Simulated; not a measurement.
Two free-standing sheets computed with a plane-wave code: ZnF2 (2H monolayer, relaxed with r2SCAN, a = 2.944 Å); ZrSi2N4 (MoSi2N4-type monolayer, relaxed with r2SCAN, a = 3.041 Å). Levels count from the vacuum; they are Kohn-Sham or hybrid levels of free sheets, without interface dipoles, strain from stacking or quasiparticle shifts. No spin polarisation and no zero-point or thermal terms; whether a cell exists isn't addressed.

```
 level  ZnF2 valence top (eV)  ZnF2 conduction bottom (eV)  ZrSi2N4 valence top (eV)  ZrSi2N4 conduction bottom (eV)
r2SCAN                 -10.42                        -5.86                     -6.62                           -5.25
 HSE06                 -11.61                        -5.50                     -7.16                           -5.16
  PBE0                 -12.03                        -5.16                     -7.54                           -4.83
```

Work out the band offsets of the pair with HSE06.
Valence offset: -7.16 − (-11.61) = 4.45 eV, with ZrSi2N4 on top. Conduction offset: |-5.50 − (-5.16)| = 0.34 eV, with ZnF2 lower.

Which type of alignment is that, and where do carriers collect?
Type II: holes collect in ZrSi2N4 and electrons in ZnF2, across an interlayer gap of -5.50 − (-7.16) = 1.66 eV. All levels in the table give this type.

What is the lattice mismatch?
(3.041 − 2.944)/2.944 = +3.3 %, so a stack forms a moiré pattern or strains both layers.

Do the edges of ZnF2 straddle the water redox levels at pH 0, −4.44 and −5.67 eV?
The conduction bottom, -5.50 eV, lies 1.06 eV below H⁺/H₂, and the valence top, -11.61 eV, 5.94 eV below O₂/H₂O: no.

The meshes of the hybrids are coarse, so their gaps aren't converged to the digits shown.

Wall time of the runs with 3 to 7 atoms in the input: PBE band structure (2 runs), 5.6 to 6.5 s each; r2SCAN single point (2 runs), 12 to 15 s each; r2SCAN relaxation (2 runs), 38 to 39 s each; PBE relaxation (2 runs), 25 to 55 s each; PBE0 single point (2 runs), 96 s to 3.1 min each; HSE06 single point (2 runs), 95 s to 3.2 min each. They ran on 4 threads of Arm Neoverse N1 or Arm Neoverse V1. The times give a sense of scale, and aren't a controlled comparison. The hosts were shared, and the program was a development build.
